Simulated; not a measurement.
Two states of Sr2Ni2O3

```
CELL_PARAMETERS angstrom
3.56683 0.00830 0.00772
1.76446 -8.18792 -0.01827
-0.00844 -0.01059 -3.92877
ATOMIC_POSITIONS crystal
Sr 0.31767 0.34417 0.74964
Sr 0.64470 0.65788 0.26418
Ni 0.09144 0.87782 0.73294
Ni 0.89910 0.09743 0.20326
O 0.96386 0.10212 0.75204
O 0.09175 0.89460 0.21270
O 0.79783 0.34353 0.27662
```

Single point with PBE, with U_eff = 6.11 eV on Ni d (all-electron-ortho-atomic projectors). Cutoff 420 eV, PAW datasets, 5×3×5 (shifted by 0.5, 0, 0.5 steps) k mesh, fermi-dirac filling (width 0.1 eV).

State A: no moments (no spin polarisation). State B: Ni3 up (collinear spin).

Problem. Compare the two self-consistent states.

Solution. State B is lower by 67.6 meV an atom at zero smearing.

```json
{"state": "A", "free energy (meV/atom)": "67.5", "largest moment in a small sphere (μB)": "0.00", "net moment (μB/cell)": "0.00", "gap on mesh (eV)": "0.29", "pressure (GPa)": "3.3", "largest force (eV/Å)": "5.05"}
{"state": "B", "free energy (meV/atom)": "0.0", "largest moment in a small sphere (μB)": "0.71", "net moment (μB/cell)": "0.46", "gap on mesh (eV)": "metal", "pressure (GPa)": "5.9", "largest force (eV/Å)": "5.17"}
```

Origin: a cell with a point defect, so it need not be a known compound. Caveats: another magnetic order, which this cell may not hold, can open a gap; the k mesh is coarse if the cell is a metal; atoms or cell far from equilibrium; the gap is not wide against the smearing.

Time and hardware: of two timed runs behind this (inputs of 7 atoms), the shorter needed 98 s of wall time and the longer 2.7 min, on one thread (processor not recorded). The program was a development build.
